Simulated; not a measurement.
**LaSi₂ in the ThSi2-type structure**

The computed numbers are results of r²SCAN, scalar-relativistic (no spin polarisation) in a plane-wave PAW code at 500 eV, Γ-centred 10×10×10 mesh, 0.05 eV Gaussian smearing; PAW files: the program's generated set soft_2.

```xyz
6
Lattice="-2.1838 2.1838 6.8673 2.1838 -2.1838 6.8673 2.1838 2.1838 -6.8673" Properties=species:S:1:pos:R:3 pbc="T T T"
La    0.0000    0.0000    0.0000
La    0.0000    2.1838    3.4336
Si    0.0000    0.0000    5.6988
Si    2.1838    0.0000    2.2652
Si    2.1838    0.0000    4.6021
Si    0.0000    0.0000    8.0357
```

The compound is reported in the structure type of the start.

The cell has space group I4_1/amd (read at 0.01 Å). In it the stress is 0.05, 0.05, -0.09, 0.00, 0.00, 0.00 GPa, so the shape isn't fully relaxed, and the largest force component 0.007 eV/Å. Each change below starts from this cell, without further relaxation. Stress is in GPa, positive in compression, in the order xx, yy, zz, yz, xz, xy; energies are counted from the cell above and are free energies with the smearing's entropy, which match forces and stress in a metal.

Q: What happens when atom 2 (La) is moved by 0.08 Å along x?

A: The energy changes by 18.7 meV per cell, and the force on it along the shift is -0.468 eV/Å (−F/u = 5.85 eV/Å²). Stress: 0.11, 0.11, -0.02, 0.00, -0.29, 0.00.
| atom | Fx (eV/Å) | Fy | Fz |
| --- | --- | --- | --- |
| La1 | 0.016 | 0.000 | -0.001 |
| La2 | -0.468 | 0.000 | 0.014 |
| Si3 | -0.012 | 0.000 | 0.010 |
| Si4 | 0.163 | 0.000 | -0.003 |
| Si5 | 0.147 | 0.000 | 0.001 |
| Si6 | 0.153 | 0.000 | -0.021 |

Q: What stress follows from an engineering strain of 3 % in yz, atoms carried along?

A: -0.02, 0.15, 0.12, -1.48, 0.00, 0.00 GPa; the energy changes by 18.6 meV per cell.
| atom | Fx (eV/Å) | Fy | Fz |
| --- | --- | --- | --- |
| La1 | 0.000 | -0.089 | 0.010 |
| La2 | 0.000 | 0.089 | -0.010 |
| Si3 | 0.000 | -0.031 | 0.012 |
| Si4 | 0.000 | -0.059 | 0.021 |
| Si5 | 0.000 | 0.031 | -0.012 |
| Si6 | 0.000 | 0.059 | -0.021 |
The change of the stress over the strain gives a clamped-atom stiffness of about 49 GPa for this component.
In a harmonic crystal the energy would rise by V(½Cε² − σ₀ε), with σ₀ the stress of the unstrained cell, = 18.2 meV, which matches.

Q: All atoms and the cell are disturbed at random:
```xyz
6
Lattice="-2.1891 2.1103 6.8451 2.2352 -2.2213 6.8950 2.1726 2.2048 -6.8804" Properties=species:S:1:pos:R:3 pbc="T T T"
La   -0.1514    0.0474    0.1342
La    0.0993    2.0511    3.3333
Si    0.1362    0.1461    5.6697
Si    2.2456   -0.0305    2.2867
Si    2.2202   -0.1846    4.6057
Si   -0.0696   -0.0825    8.0126
```
Give the energy change, the stress and the forces.

A: 403.8 meV per cell; stress 0.95, 1.51, 1.85, 0.17, -1.98, 0.51 GPa.
```tsv
atom	Fx (eV/Å)	Fy	Fz
La1	1.080	-0.154	-0.964
La2	-0.780	0.524	0.659
Si3	-1.001	-0.600	0.154
Si4	-0.270	-0.130	0.175
Si5	0.701	0.227	0.246
Si6	0.270	0.134	-0.270
```

Scalar-relativistic only: spin–orbit splittings of the heavy atoms' levels are missing.

Timing: 4 timed runs behind this (r2SCAN single point; inputs of 6 atoms) took 41 to 97 s of wall time each, on 4 threads of AMD EPYC 7R43 (Zen 3). Launch command: `dft run input.yaml --threads 4 --pin off --max-ram 8192MiB --backend cpu --events-out ev --progress --plain --runs-dir out`. The hosts were shared with other jobs. The program was a development build.
